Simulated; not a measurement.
**CoSF, settings compared**

Launch command:

```bash
dft run input.yaml --threads 1 --pin off --max-ram 2560MiB --backend cpu --events-out ev --progress --plain --runs-dir out
```

The input file (plane waves):

```yaml
crystal:
  lattice:
    - [4.379493, 0.0, 0.0]
    - [0.0, 5.259346, 0.0]
    - [0.0, 0.0, 3.242605]
  atoms:
    - { symbol: Co, position: [0.2806, 0.0, 0.0] }
    - { symbol: Co, position: [0.7194, 0.5, 0.5] }
    - { symbol: F, position: [0.0412, 0.374, 0.0] }
    - { symbol: F, position: [0.9588, 0.874, 0.5] }
    - { symbol: S, position: [0.454, 0.6337, 0.0] }
    - { symbol: S, position: [0.546, 0.1337, 0.5] }
  symmetry: { tolerance: 0.0003 }
kpoints:
  mp_grid: { grid: [4, 4, 6], shift: [0, 0, 0] }
magnetization:
  spin_polarized: false
scf:
  occupations: { method: fermi_dirac }
hamiltonian:
  pseudopotentials: { kind: paw }
  xc: r2scan
basis:
  ecutwfc: 500
output:
  forces: true
  stress: true
  eigenvalues: true
```

Origin of the cell: a known structure type with other elements, at an estimated volume, so it need not be a known compound.

The smearing width isn't typed, so it takes its default of 0.1 eV.

Output of this run (shortened):

```
Pseudopotentials: kind: paw
Pseudopotential: Co, paw, valence charge 17, recommended cutoff 500 eV (meta_gga), Co.paw
Pseudopotential: F, paw, valence charge 7, recommended cutoff 500 eV (meta_gga), F.paw
Pseudopotential: S, paw, valence charge 6, recommended cutoff 500 eV (meta_gga), S.paw
Functional definition: r2SCAN
  exchange = r2scan_x(k0 = k0, k1 = k1, a1 = a1)
  correlation = r2scan_c
Crystal: 6 atoms, lattice volume = 74.688 Å³
Basis set: ecut = 500 eV, 1883 PW (Γ), exchange–correlation on 128×160×96 points (64 copies of the dense FFT grid, shifted against one another)
Bands: 36, of which v1, the nominal top of the filled ones, is band 30 counted from 1 (29 counted from 0)
Symmetry: 4 space group operations
[… 11 lines left out …]
Initial density: superposition of atomic densities (neutral atoms: chi_scale 0, normalization atom), corrected by the library's trained network
Functional: x = r2scan, c = r2scan; τ floored in thin density (d = 2e-4 eV/Å³)
SCF iter   1: F=—  HF=-13692.961923 eV  Δρ=2.14e-2  dr2=2.27e-1  dr2_τ=1.98e-1
SCF iter   2: F=—  HF=-13693.109163 eV  Δρ=8.41e-3  dr2=2.64e-2  dr2_τ=4.80e-3
SCF iter   3: F=—  HF=-13693.105687 eV  Δρ=4.81e-3  dr2=1.12e-2  dr2_τ=3.78e-4
SCF iter   4: F=—  HF=-13693.104873 eV  Δρ=2.67e-3  dr2=4.24e-3  dr2_τ=1.68e-4
SCF iter   5: F=—  HF=-13693.104333 eV  Δρ=6.86e-4  dr2=2.43e-4  dr2_τ=2.99e-5
SCF iter   6: F=—  HF=-13693.104283 eV  Δρ=1.92e-4  dr2=2.14e-5  dr2_τ=1.33e-6
SCF iter   7: F=—  HF=-13693.104287 eV  Δρ=5.92e-5  dr2=1.39e-6  dr2_τ=9.51e-8
SCF iter   8: F=-13693.104286 eV  HF=-13693.104286 eV  Δρ=1.63e-5  dr2=9.93e-8  dr2_τ=9.37e-9
SCF 1 converged in 8 iterations: F = -13693.104286 eV  dr2 = 9.93e-8
SCF converged after 8 iterations
Free energy (F): -13693.104286 eV
Harris-Foulkes:  -13693.104286 eV  (|F-HF|=6.31e-8)
Internal energy: -13692.967145 eV  (E = F + TS)
E sigma→0 (E₀):  -13693.035716 eV
Entropy (-TS):   -0.137141 eV (-22.857 meV/atom)
Fermi energy:    10.067594 eV
--- Per-component energies (eV) ---
  E_band       = -817.184118
  E_kinetic    = 1539.381268
  E_local      = -8908.857579  (includes V_loc(G=0)·N_el)
  E_nonlocal   = 1125.502612
  E_hartree    = 3710.433033
  E_xc         = -655.338597
  E_vxc        = -878.031392  (∫ρ·V_xc dr)
  E_paw        = -4676.412216  (= ΣΔE_a)
  E_vpaw       = -1170.661390  (= ΣTr[D̂ρ^β])
  E_aug_tail   = 0.002124  (compensation charges beyond the density's cutoff)
  E_vtau       = 54.592577  (kinetic-family band-sum trace: ∫τ·v_τ [+ j·A + Jᵃ·Aᵃ] dr)
  E_ewald      = -5826.805061
  E_core_change = -0.872729  (= ΣΔE_core)
  E_smearing   = -0.137141  (= −TS)
  Σ components = -13693.104286   (vs F -13693.104286, Δ=0.00e0)
--- Forces (eV/Å), atoms counted from 1 ---
  atom   1  Co    -1.224880     0.865701     0.000000
  atom   2  Co     1.224880     0.865701     0.000000
  atom   3  F     -1.872720    -1.299043     0.000000
  atom   4  F      1.872720    -1.299043     0.000000
  atom   5  S      0.551464     0.433299     0.000000
  atom   6  S     -0.551464     0.433299     0.000000
  max |Σ_I F_I| component: 8.48e-5 eV/Å
--- Stress (GPa, compression-positive) ---
       11.451183       0.000000       0.000000
        0.000000       7.310892       0.000000
        0.000000       0.000000      -7.521479
  P = ⅓ Tr σ = 3.7469 GPa (37.469 kbar)
```

The same input was run again with these changes:

1. `hamiltonian.pseudopotentials` { kind: paw } → { kind: nc, accuracy: standard }
2. `scf.lower_state_search` default → light
3. `accuracy` default → medium
4. `hamiltonian.hubbard` default → { sites: [{ species: Co, l: d, u_eff: 1.0 }], double_counting: amf }; `kpoints.mp_grid.grid` [4, 4, 6] → [3, 3, 5]

```
 run        end  SCF iterations  P (GPa)  max force component (eV/Å)  moment (μB)  ΔE(σ→0) (meV/atom)
base  converged               8     3.75                       1.873            –                   0
   1  converged              13    -1.30                       1.589            –                   –
   2  converged               8     3.75                       1.873            –                0.00
   3  converged               8     3.75                       1.873            –                0.00
   4  converged              14     5.28                       2.108            –                   –
```

Energies are compared only where functional, datasets, charge and starting cell are the same.

Not properties of the system: run 4 (too coarse or loose: `kpoints.mp_grid.grid` = [3, 3, 5]).

Caveats of the base run: no spin polarisation, so a magnetic state may lie lower; the k mesh is coarse if the cell is a metal.

Run 1: the cutoff lies below the datasets' advice; the norm-conserving files were made for PBE, not for this functional.

The base run ran for 9.2 s on 1 thread of AMD EPYC 9R14 (Zen 4), on a shared host, peak memory 0.55 GiB, from the program's own first density.
